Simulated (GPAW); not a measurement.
The system is TiI2.

```
Ti I
1.0
     0.00000    3.66704    3.66704
     3.66704    0.00000    3.66704
     3.66704    3.66704    0.00000
Ti I
1 2
Direct
  0.00000 0.00000 0.00000
  0.25000 0.25000 0.25000
  0.75000 0.75000 0.75000
```

The cell comes from a database or a generator and needn't be the stable form of this composition.

```yaml
Program: GPAW 26.7.0
Task: relaxation of cell and atoms
Functional: PBE
Potentials_or_basis: GPAW PAW data sets (gpaw-data 1.2.1)
Cutoff: 600 eV
Basis: pw
k_mesh: 6 × 6 × 6
Occupations: fermi-dirac, width 0.05 eV
Spin: no spin polarisation
```

At the start: pressure -2.8 GPa; volume 32.87 Å³/atom.

How do energy, volume and symmetry change on relaxing?

Over 4 steps the energy falls by 24.2 meV/atom and the volume is 30.20 Å³/atom (-8.1 %); space group Fm-3m (No. 225, to 0.05 Å).

Step by step:
| step | energy change (eV) | largest force (eV/Å) | pressure (GPa) | volume (Å³) |
| --- | --- | --- | --- | --- |
| 1 | 0.0000 | 0.0000 | -2.77 | 98.62 |
| 2 | -0.0128 | 0.0000 | -2.56 | 97.82 |
| 3 | -0.0705 | 0.0000 | 0.46 | 89.49 |
| 4 | -0.0726 | 0.0000 | -0.05 | 90.61 |

Final structure:
```xyz
3
Lattice="0.0000 3.5650 3.5650 3.5650 0.0000 3.5650 3.5650 3.5650 0.0000" Properties=species:S:1:pos:R:3 pbc="T T T"
Ti    0.0000    0.0000    0.0000
I     1.7825    1.7825    1.7825
I     5.3474    5.3474    5.3474
```

Caveat: the real-space grid changes only in steps as the cell moves.

Cost: the PBE cell relaxation behind this (3 atoms in its input) took 96 s (wall time) on one thread of Arm Neoverse V2. The host was shared with other jobs, which can slow a run.
